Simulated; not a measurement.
## Structures of CaCl$_{3}$: which is lowest?

Plane-wave DFT with scalar-relativistic PAW potentials, cutoff 420 eV, Γ-centred meshes chosen by cell and gap, Gaussian smearing with energies taken to zero width. Every cell was relaxed (cell and atoms) in a run of its own, within the symmetry of its start. Functional: PBE.

Relaxed structures (starts from databases or built by putting these elements on another compound's sites):
A. Pm-3n, 8 atoms in the computed cell, a = 5.586 Å; sites (symmetry × multiplicity) Ca m-3. × 2, Cl -4m.2 × 6; start: built
B. Fm-3m, 4 atoms in the computed cell, a = 7.163 Å; sites (symmetry × multiplicity) Ca m-3m × 4, Cl -43m × 8 + m-3m × 4; start: built
C. R-3m, 8 atoms in the computed cell, a = 7.048 Å, c = 10.849 Å; sites (symmetry × multiplicity) Ca -3m × 3, Cl .2/m × 9; start: built

Rank them by energy. Could pressure change the order?

```csv
structure,group,E − E(lowest) (meV/atom),V (Å³/atom),gap on mesh (eV)
A,Pm-3n,0.0,21.79,0.00
C,R-3m,25.9,38.90,0.00
B,Fm-3m,223,22.97,0.00
```

A is lowest, 26 meV/atom under C. The lowest is also the densest of these, so pressure wouldn't bring one of the others in at first order. Other structures may lie lower than all of these, and vibrations aren't counted.

Spin polarisation was left out, and a magnetic state may lie lower.

Timing: 3 timed runs behind this (PBE cell relaxation; inputs of 4 to 8 atoms) needed 20 s to 2.8 min of wall time each, on one thread of Arm Neoverse V2. Launch command: `dft run input.yaml --threads 1 --pin off --max-ram 2560MiB --backend cpu --events-out ev --progress --plain --runs-dir out`. The hosts were shared, and the program was a development build.
